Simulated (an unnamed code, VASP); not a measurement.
**Cr in VASP and in the unnamed code**

```xyz
2
Lattice="2.5069 0.0000 0.0000 -1.2535 2.1710 0.0000 0.0000 0.0000 4.4782" Properties=species:S:1:pos:R:3 pbc="T T T"
Cr    0.0000    1.4474    1.1196
Cr    1.2535    0.7237    3.3587
```

Alike in both runs: functional RPBE; k mesh 14 × 14 × 8; occupations fermi-dirac, width 0.1 eV; no spin polarisation.

The unnamed code relaxed the structure, and its values are those at the end. VASP's run is a single point on that final structure, the one shown.

|  | VASP | unnamed code |
| --- | --- | --- |
| version | VASP 6.6.1 | unnamed code |
| potentials or method | VASP PAW PBE potentials, release 64 (Cr_pv) | plane waves (420 eV) with PAW, scalar-relativistic |
| plane-wave cutoff (eV) | 520 | 420 |
| valence electrons in the cell | 24 | 28 |

```tsv
	VASP	unnamed code	unnamed code less VASP
pressure (GPa)	-0.3	0.0	+0.34
```

The functional is the same, so the differences come from potentials, cutoffs and numerics. The two sets of potentials don't hold the same shells in valence.

Caveats: the PAW data sets were made with another functional, which shifts forces and pressure a little (VASP); the run has no spin polarisation. Spin polarisation is off, so any magnetic state and its effect on volume and gap are missing.

Time and hardware:

|  | VASP | unnamed code |
| --- | --- | --- |
| wall time | not given | 10 s |
| run on | 1 core | 2 threads |
| processor | Intel Xeon Platinum 8375C (Ice Lake) | Arm Neoverse V2 |
| launch command | `mpirun -np 1 vasp_std > vasp.out` | not recorded |

Each time is that of a single run on a host shared with other jobs, which can slow it. The unnamed code's time covers its whole relaxation, of 8 steps. The unnamed code was a development build. These times show the scale of the cost.
